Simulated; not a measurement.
Input

```yaml
crystal:
  lattice:
    - [2.898516986, 0.0, 0.0]
    - [-1.449258493, 2.5101893432, 0.0]
    - [0.0, 0.0, 9.9208806902]
  atoms:
    - { symbol: Ta, position: [0.0, 1.0, 1.0] }
    - { symbol: Ta, position: [0.0, 1.0, 0.5] }
    - { symbol: Ta, position: [0.3333333333, 0.6666666667, 0.25] }
    - { symbol: Ta, position: [0.6666666667, 0.3333333333, 0.75] }
hamiltonian:
  xc: pbe
  pseudopotentials:
    kind: paw
    paw:
      Ta: "pseudopotentials/Ta.paw"
basis:
  ecutwfc: 420
  fft_grid_basis: typed
kpoints:
  mp_grid: { grid: [14, 14, 4], shift: [0, 0, 0] }
magnetization:
  spin_polarized: false
scf:
  occupations: { method: fermi_dirac, width: 0.1 }
  lower_state_search: "off"
output:
  stress: true
  write_density: true
  write_potential: true
  elf: true
  volumetric_format: npy
```

Terminal output

```
Engine: dft, x86_64-unknown-linux-gnu
Pseudopotentials: kind: paw
Pseudopotential: Ta, paw, valence charge 13, recommended cutoff 420 eV (normal) 
Functional definition: PBE
  parameter kappa = 0.804
  parameter beta = 0.06672455060314922
  exchange = pbe_x(kappa = kappa, mu = beta*pi^2/3)
  correlation = pbe_c(beta = beta)
Crystal: 4 atoms, lattice volume = 72.183 Å³
Basis set: ecut = 420 eV, 1401 PW (Γ)
Bands: 32, of which v1, the nominal top of the filled ones, is band 26 counted from 1 (25 counted from 0)
Symmetry: 24 space group operations
Space group: P63/mmc (ITA 194), of the structure as read, at distance tolerance 4.2e-5 Å
k-points: 72 of 784
Non-local potential: Ta, projectors of the file, l = 0: 3, l = 1: 2, l = 2: 2, l = 3: 1
PAW form: soft (Blöchl's): semilocal exchange-correlation on the pseudo side does not see the compensation charge
PAW one-centre angular grid: Ta, 590 points (default); XC on 64 Gauss nodes
Initial density: superposition of atomic densities (neutral atoms: chi_scale 0, normalization atom), corrected by the library's trained network
Initial wavefunctions: pseudopotential atomic-orbital guess
Functional: x = pbe(κ = 0.804, μ = 0.2195149727645171), c = pbe(β = 0.06672455060314922)
SCF iter   1: F=—  HF=-39727.995652 eV  |F-HF|=—  |Δ(HF+E_count)|=         —  Δρ=5.30e-3  dr2=4.59e-2  ethr=1.77e-3  ⟨swp⟩=4.3  Hψ=9023  notcnv=0
SCF iter   2: F=—  HF=-39727.991886 eV  |F-HF|=—  |Δ(HF+E_count)|=   3.77e-3  Δρ=2.94e-3  dr2=1.14e-2  ethr=8.82e-5  ⟨swp⟩=1.0  Hψ=2880  notcnv=0
SCF iter   3: F=—  HF=-39727.990819 eV  |F-HF|=—  |Δ(HF+E_count)|=   1.07e-3  Δρ=4.70e-4  dr2=1.40e-4  ethr=2.19e-5  ⟨swp⟩=1.5  Hψ=2383  notcnv=0
SCF iter   4: F=—  HF=-39727.990785 eV  |F-HF|=—  |Δ(HF+E_count)|=   3.42e-5  Δρ=7.29e-5  dr2=3.33e-6  ethr=2.69e-7  ⟨swp⟩=2.0  Hψ=2978  notcnv=0
SCF iter   5: F=—  HF=-39727.990785 eV  |F-HF|=—  |Δ(HF+E_count)|=   7.34e-7  Δρ=1.59e-5  dr2=9.98e-8  ethr=6.41e-9  ⟨swp⟩=2.2  Hψ=3076  notcnv=0
SCF iter   6: F=-39727.990785 eV  HF=-39727.990785 eV  |F-HF|=4.80e-10  |Δ(HF+E_count)|=   1.80e-8  Δρ=2.59e-6  dr2=3.60e-9  ethr=1.92e-10  ⟨swp⟩=6.4  Hψ=14140  notcnv=0
SCF 1 converged in 6 iterations: F = -39727.990785 eV  dr2 = 3.60e-9
SCF converged after 6 iterations
Free energy (F): -39727.990785 eV
Harris-Foulkes:  -39727.990785 eV  (|F-HF|=4.80e-10)
Internal energy: -39727.843891 eV  (E = F + TS)
E sigma→0 (E₀):  -39727.917338 eV
Entropy (-TS):   -0.146894 eV (-36.723 meV/atom)
Fermi energy:    19.017892 eV
--- Per-component energies (eV) ---
  E_band       = -413.823045
  E_kinetic    = 1466.046286
  E_local      = -2198.441142  (includes V_loc(G=0)·N_el)
  E_nonlocal   = 59.092581
  E_hartree    = 764.058293
  E_xc         = -874.439200
  E_vxc        = -816.949036  (∫ρ·V_xc dr)
  E_paw        = -33586.530218  (= ΣΔE_a)
  E_vpaw       = -451.687783  (= ΣTr[D̂ρ^β])
  E_aug_tail   = 0.000621  (compensation charges beyond the density's cutoff)
  E_ewald      = -5357.631112
  E_smearing   = -0.146894  (= −TS)
  E_closure    = 0.000000  (closes the sum)
  Σ components = -39727.990785   (vs F -39727.990785, Δ=0.00e0)
--- Stress (GPa, compression-positive) ---
        8.396061       0.000000       0.000000
        0.000000       8.396061       0.000000
        0.000000       0.000000       8.380629
  P = ⅓ Tr σ = 8.3909 GPa (83.909 kbar)
--- Band table (eV; the first three rows and the last of 72) ---
  k-point 0: bands = ["-48.4821", "-48.4653", "-48.3725", "-48.3553", "-15.5325", "-15.0648", "-14.9914", "-14.5203", "-14.5203", "-14.4921", "-14.4921", "-14.4872", "-14.3986", "-14.3986", "-14.3696", "-14.3696", "10.7069", "12.6939", "12.7295", "14.0955", "18.0189", "18.0198", "18.8580", "19.3676", "19.3920", "19.3920", "19.4933", "19.4933", "19.9129", "19.9129", "20.0472", "20.0472"]
  k-point 1: bands = ["-48.4799", "-48.4681", "-48.3696", "-48.3576", "-15.4955", "-15.2280", "-14.8229", "-14.5296", "-14.5169", "-14.5169", "-14.4972", "-14.4972", "-14.3934", "-14.3934", "-14.3732", "-14.3732", "10.8588", "11.9516", "13.3973", "14.0450", "18.1053", "18.2054", "18.7573", "19.0972", "19.4327", "19.4327", "19.5213", "19.5213", "19.8673", "19.8673", "19.9805", "19.9805"]
  k-point 2: bands = ["-48.4743", "-48.4743", "-48.3633", "-48.3633", "-15.3891", "-15.3891", "-14.6489", "-14.6489", "-14.5079", "-14.5079", "-14.5079", "-14.5079", "-14.3825", "-14.3825", "-14.3825", "-14.3825", "11.2948", "11.2948", "13.8447", "13.8447", "18.4986", "18.4986", "18.5360", "18.5360", "19.5166", "19.5166", "19.5166", "19.5166", "19.8633", "19.8633", "19.8633", "19.8633"]
  k-point 71: bands = ["-48.3690", "-48.3690", "-48.2758", "-48.2758", "-15.3640", "-15.3640", "-15.2578", "-15.2578", "-15.1767", "-15.1767", "-15.0417", "-15.0417", "-14.7776", "-14.7776", "-14.7070", "-14.7070", "16.0199", "16.0199", "16.4547", "16.4547", "17.0043", "17.0043", "17.1641", "17.1641", "18.4646", "18.4646", "18.5016", "18.5016", "20.5148", "20.5148", "21.7320", "21.7320"]
```

Launched by

```sh
dft run input.yaml --threads 1 --pin off --max-ram 3584MiB --backend cpu --events-out ev --progress --plain --runs-dir out
```

On 1 thread of Intel(R) Xeon(R) Platinum 8259CL CPU @ 2.50GHz (Skylake/Cascade Lake) (shared host) this took about 11 s of wall time and 11 s of CPU time.
